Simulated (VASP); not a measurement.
# InAs (F-43m) in VASP: a series of runs

The runs below take InAs through relaxation of cell and atoms, with r2SCAN, PBE.

All numbers are computed with VASP 6.6.1; they aren't measurements. Logs are shortened: lines on timing, memory, paths and dates and some standing lists are left out, and cuts for length are marked.

## (1) The structure

Symmetry: F-43m, No. 216, cubic system. The conventional cell has a = 6.036 Å, b = 6.036 Å, c = 6.036 Å, α = 90.00°, β = 90.00°, γ = 90.00°. In (site symmetry -43m) is surrounded by 4 As at 2.61 Å. As (site symmetry -43m) is surrounded by 4 In at 2.61 Å.

The cell was built by a generator and needn't be a form met in nature.

## (2) Relaxation of cell and atoms, r2SCAN

INCAR

```
SYSTEM = InAs
ALGO     = Normal         ! electronic algorithm
EDIFF    = 1E-6           ! SCF threshold, eV
EDIFFG   = -0.01          ! ionic threshold
ENCUT    = 600            ! plane-wave cutoff, eV
IBRION   = 2              ! ionic algorithm
ISIF     = 3              ! what is computed and relaxed
ISMEAR   = 0              ! smearing method
LASPH    = .True.         ! aspherical terms in the spheres
LCHARG   = .False.        ! write CHGCAR
LMIXTAU  = .True.       
LREAL    = .False.        ! projectors in reciprocal space
LWAVE    = .False.        ! write WAVECAR
METAGGA  = R2SCAN         ! meta-GGA
NELM     = 80             ! most SCF steps
NSW      = 90             ! ionic steps
PREC     = Accurate       ! precision mode
SIGMA    = 0.03           ! smearing width, eV
```

KPOINTS

```
k-points
0
Gamma
  10 10 10
  0 0 0
```

POSCAR

```
InAs
1.0
    0.0000000000      3.0180000000      3.0180000000
    3.0180000000      0.0000000000      3.0180000000
    3.0180000000      3.0180000000      0.0000000000
In As
1 1
Direct
    0.0000000000      0.0000000000      0.0000000000
    0.2500000000      0.2500000000      0.2500000000
```

Potentials or basis: VASP PAW PBE potentials, release 64 (In_d, As).

Launch:

```bash
$ cat potpaw_PBE.64/In_d/POTCAR potpaw_PBE.64/As/POTCAR > POTCAR
$ mpirun -np 1 vasp_std > vasp.out
```

OUTCAR:

```text
SYSTEM = InAs
   EDIFF = 1E-6
   EDIFFG = -0.01
   ENCUT = 600
   IBRION = 2
   ISIF = 3
   ISMEAR = 0
   LASPH = .True.
   LREAL = .False.
   METAGGA = R2SCAN
   NELM = 80
   NSW = 90
   PREC = Accurate

 ion  position               nearest neighbor table
   1  0.000  0.000  0.000-   2 2.61   2 2.61   2 2.61   2 2.61
   2  0.250  0.250  0.250-   1 2.61   1 2.61   1 2.61   1 2.61

  LATTYP: Found a face centered cubic cell.
 ALAT       =     6.0360000000

  Lattice vectors:

 A1 = (   0.0000000000,   3.0180000000,   3.0180000000)
 A2 = (   3.0180000000,   0.0000000000,   3.0180000000)
 A3 = (   3.0180000000,   3.0180000000,   0.0000000000)

Analysis of symmetry for initial positions (statically):
=====================================================================
 Subroutine PRICEL returns:
 Original cell was already a primitive cell.

 Routine SETGRP: Setting up the symmetry group for a
 face centered cubic supercell.

 Subroutine GETGRP returns: Found 24 space group operations
 (whereof 24 operations were pure point group operations)
 out of a pool of 48 trial point group operations.

The static configuration has the point symmetry T_d .

Analysis of symmetry for dynamics (positions and initial velocities):
=====================================================================
 Subroutine PRICEL returns:
 Original cell was already a primitive cell.

 Routine SETGRP: Setting up the symmetry group for a
 face centered cubic supercell.

 Subroutine GETGRP returns: Found 24 space group operations
 (whereof 24 operations were pure point group operations)
 out of a pool of 48 trial point group operations.

The dynamic configuration has the point symmetry T_d .

 Subroutine INISYM returns: Found 24 space group operations
 (whereof 24 operations are pure point group operations),
 and found     1 'primitive' translations

----------------------------------------------------------------------------------------

                                     Primitive cell

  volume of cell :      54.9778

  direct lattice vectors                    reciprocal lattice vectors
     0.000000000  3.018000000  3.018000000    -0.165672631  0.165672631  0.165672631
     3.018000000  0.000000000  3.018000000     0.165672631 -0.165672631  0.165672631
     3.018000000  3.018000000  0.000000000     0.165672631  0.165672631 -0.165672631

  length of vectors
     4.268096531  4.268096531  4.268096531     0.286953414  0.286953414  0.286953414

  position of ions in fractional coordinates (direct lattice)
     0.000000000  0.000000000  0.000000000
     0.250000000  0.250000000  0.250000000

  ion indices of the primitive-cell ions
   primitive index   ion index
                 1           1
                 2           2

[... 71 lines left out ...]
   EDIFF  = 0.1E-05   stopping-criterion for ELM
   LREAL  =      F    real-space projection
   EDIFFG = -.1E-01   stopping-criterion for IOM
   NSW    =     90    number of steps for IOM
   IBRION =      2    ionic relax: 0-MD 1-quasi-New 2-CG
   NFREE  =      1    steps in history (QN), initial steepest desc. (CG)
   ISIF   =      3    stress and relaxation
   ISYM   =      2    0-nonsym 1-usesym 2-fastsym
   POTIM  = 0.5000    time-step for ionic-motion
   TEBEG  =    0.0;   TEEND  =   0.0 temperature during run
   PSTRESS=    0.0 pullay stress
   NELECT =      18.0000    total number of electrons
   NUPDOWN=      -1.0000    fix difference up-down
   EMIN   =  10.00;   EMAX   =-10.00  energy-range for DOS
   EFERMI =   0.00;   METHOD = LEGACY
   ISMEAR =     0;   SIGMA  =   0.03  broadening in eV -4-tet -1-fermi 0-gaus
   EFERMI_NEDOS =   21; number of points for ismear=-14 and -15
   IALGO  =     38    algorithm
   IMIX   =      4    mixing-type and parameters
     AMIX     =   0.40;   BMIX     =  1.00
     AMIX_MAG =   1.60;   BMIX_MAG =  1.00
  volume/ion in A,a.u.               =      27.49       185.50
  Fermi-wavevector in a.u.,A,eV,Ry     =   1.128331  2.132236 17.321990  1.273130
  Thomas-Fermi vector in A             =   2.265020
   LORBIT       =      0    0 simple, 1 ext, 2 COOP (PROOUT), +10 PAW based schemes
   METAGGA = R2SCAN    functional components
   LHFCALC =     F    Hartree Fock is set to
   AEXX    =    0.0000 exact exchange contribution
   IVDW    =     0    specifies the selected vdW correction
   LEPSILON=     F    determine dielectric tensor
   LRPA    =     F    only Hartree local field effects (RPA)
 conjugate gradient relaxation of ions
 non-spin polarized calculation
 Gauss-broadening in eV      SIGMA  =   0.03
  energy-cutoff  :      600.00
  volume of cell :       54.98
 maximum number of plane-waves:      1854
 NGX is ok and might be reduce to    36
   NGX = 17   NGY = 17   NGZ = 17

--------------------------------------- Ionic step        1  -------------------------------------------

 number of electron      18.0000003 magnetization

 Free energy of the ion-electron system (eV)
  ---------------------------------------------------
  ext. energy  EPLUGINS =         0.00000000
  ---------------------------------------------------
  free energy    TOTEN  =       -38.04826395 eV

  energy without entropy =      -38.04826395  energy(sigma->0) =      -38.04826395

 E-fermi :   4.4623     XC(G=0):  -9.6826

 val. band max:        4.3288245925   @ k =   0.0000   0.0000   0.0000
 cond. band min:       4.6091533557   @ k =   0.0000   0.0000   0.0000
 fundamental gap:      0.2803287631
 Fermi energy:         4.4622988606

 k-point     1 :       0.0000    0.0000    0.0000
  band No.  band energies     occupation
      1     -10.5312      2.00000
      2     -10.5312      2.00000
      3     -10.5312      2.00000
      4     -10.3807      2.00000
      5     -10.3807      2.00000
      6      -8.0084      2.00000
      7       4.3288      2.00000
      8       4.3288      2.00000
      9       4.3288      2.00000
     10       4.6092      0.00000
     11       8.6046      0.00000
     12       8.6046      0.00000
     13       8.6046      0.00000
[... 439 lines left out ...]
--------------------------------------- Ionic step        3  -------------------------------------------

 number of electron      18.0000001 magnetization

 Free energy of the ion-electron system (eV)
  ---------------------------------------------------
  ext. energy  EPLUGINS =         0.00000000
  ---------------------------------------------------
  free energy    TOTEN  =       -38.06212395 eV

  energy without entropy =      -38.06211303  energy(sigma->0) =      -38.06211849

 E-fermi :   4.0045     XC(G=0):  -9.5139

 val. band max:        3.9606337946   @ k =   0.0000   0.0000   0.0000
 cond. band min:       4.0378059841   @ k =   0.0000   0.0000   0.0000
 fundamental gap:      0.0771721895
 Fermi energy:         4.0044791282

 k-point     1 :       0.0000    0.0000    0.0000
  band No.  band energies     occupation
      1     -10.8307      2.00000
      2     -10.8307      2.00000
      3     -10.8307      2.00000
      4     -10.6966      2.00000
      5     -10.6966      2.00000
      6      -8.1364      2.00000
      7       3.9606      1.96129
      8       3.9606      1.96129
      9       3.9606      1.96126
     10       4.0378      0.11617
     11       8.2170      0.00000
     12       8.2170      0.00000
     13       8.2170      0.00000
[... 397 lines left out ...]
  FREE ENERGIE OF THE ION-ELECTRON SYSTEM (eV)
  ---------------------------------------------------
  free  energy   TOTEN  =       -38.0621239500 eV

  energy  without entropy=      -38.0621130276  energy(sigma->0) =      -38.06211849

 reached required accuracy - stopping structural energy minimisation
```

CONTCAR:

```text
InAs
   1.00000000000000
     0.0000000000000000    3.0551307107762309    3.0551307107762309
     3.0551307107762309    0.0000000000000000    3.0551307107762309
     3.0551307107762309    3.0551307107762309    0.0000000000000000
  In              As
     1     1
Direct
     0.0000000000000000    0.0000000000000000    0.0000000000000000
     0.2500000000000000    0.2500000000000000    0.2500000000000000

  0.00000000E+00  0.00000000E+00  0.00000000E+00
  0.00000000E+00  0.00000000E+00  0.00000000E+00
```

It took 6.4 min on 1 thread of AMD EPYC 9R45 (Zen 5), shared host; peak memory 0.23 GiB.

Results:

| Item | Value |
| --- | --- |
| Free energy | -38.0621 eV |
| Relaxed volume | 28.52 Å³/atom |
| Relaxed cell | a = 4.321 Å, b = 4.321 Å, c = 4.321 Å, α = 60.00°, β = 60.00°, γ = 60.00° |
| Space group after relaxing (to 0.05 Å) | F-43m (No. 216) |
| Energy gained by relaxing | 6.9 meV/atom |
| Ionic steps | 3 |
| Pressure after relaxing | 0.0 GPa |
| Band gap on the k mesh | 0.08 eV, direct |

Step by step:
```
step  energy change (eV)  largest force (eV/Å)  pressure (GPa)  volume (Å³)
   1              0.0000                0.0000            2.29        54.98
   2             -0.0100                0.0000           -1.84        58.16
   3             -0.0139                0.0000           -0.03        57.03
```

Final structure:
```yaml
crystal:
  lattice:
    - [0.00000, 3.05513, 3.05513]
    - [3.05513, 0.00000, 3.05513]
    - [3.05513, 3.05513, 0.00000]
  atoms:
    - { symbol: In, position: [0.00000, 0.00000, 0.00000] }
    - { symbol: As, position: [0.25000, 0.25000, 0.25000] }
```

Caveat: the PAW data sets were made with another functional, which shifts forces and pressure a little; spin-orbit coupling is left out, which moves the levels of the heavy elements. r2SCAN opens gaps a little over a GGA but as a rule still falls short of measured ones.

## (3) Relaxation of cell and atoms, r2SCAN

This run uses another cell than the first one, of 28.52 Å³/atom, 1.037 times its volume.

Changes to INCAR since step 2:

```diff
@@ -2,4 +2,4 @@
 ALGO     = Normal         ! electronic algorithm
-EDIFF    = 1E-6           ! SCF threshold, eV
-EDIFFG   = -0.01          ! ionic threshold
+EDIFF    = 1E-7           ! SCF threshold, eV
+EDIFFG   = -0.005         ! ionic threshold
 ENCUT    = 600            ! plane-wave cutoff, eV
```

KPOINTS is that of step 2.

POSCAR

```
InAs                                    
1.0
    0.0000000000      3.0551307108      3.0551307108
    3.0551307108      0.0000000000      3.0551307108
    3.0551307108      3.0551307108      0.0000000000
  In              As            
     1     1
Direct
     0.0000000000000000    0.0000000000000000    0.0000000000000000
     0.2500000000000000    0.2500000000000000    0.2500000000000000
```

Potentials or basis: VASP PAW PBE potentials, release 64 (In_d, As).

Launch:

```bash
$ cat potpaw_PBE.64/In_d/POTCAR potpaw_PBE.64/As/POTCAR > POTCAR
$ mpirun -np 1 vasp_std > vasp.out
```

Run time: 2.5 min. Hardware: 1 thread of AMD EPYC 9R45 (Zen 5), shared host; peak memory 0.22 GiB.

The run converged. Its results:

| Quantity | Value |
| --- | --- |
| Free energy | -38.0625 eV |
| Pressure after relaxing | 0.0 GPa |
| Band gap on the k mesh | 0.08 eV, direct |

Final structure:
```yaml
crystal:
  lattice:
    - [0.00000, 3.05513, 3.05513]
    - [3.05513, 0.00000, 3.05513]
    - [3.05513, 3.05513, 0.00000]
  atoms:
    - { symbol: In, position: [0.00000, 0.00000, 0.00000] }
    - { symbol: As, position: [0.25000, 0.25000, 0.25000] }
```

Levels at points of the mesh, in eV from the valence-band top:
```tsv
k point	band 5	band 6	band 7	band 8	band 9	band 10	band 11	band 12	band 13
(0.00, 0.00, 0.00)	-14.66	-12.10	0.00	0.00	0.00	0.08	4.26	4.26	4.26
(0.50, 0.00, 0.00)	-14.65	-10.65	-5.72	-0.97	-0.97	1.25	5.03	5.03	7.24
(0.50, 0.50, 0.00)	-14.64	-10.12	-5.80	-2.29	-2.29	1.87	2.34	9.62	9.72
```

Caveat: the relaxation stopped at its first step, so nothing moved; the PAW data sets were made with another functional, which shifts forces and pressure a little; spin-orbit coupling is left out, which moves the levels of the heavy elements.

[end of part 1 of 2]
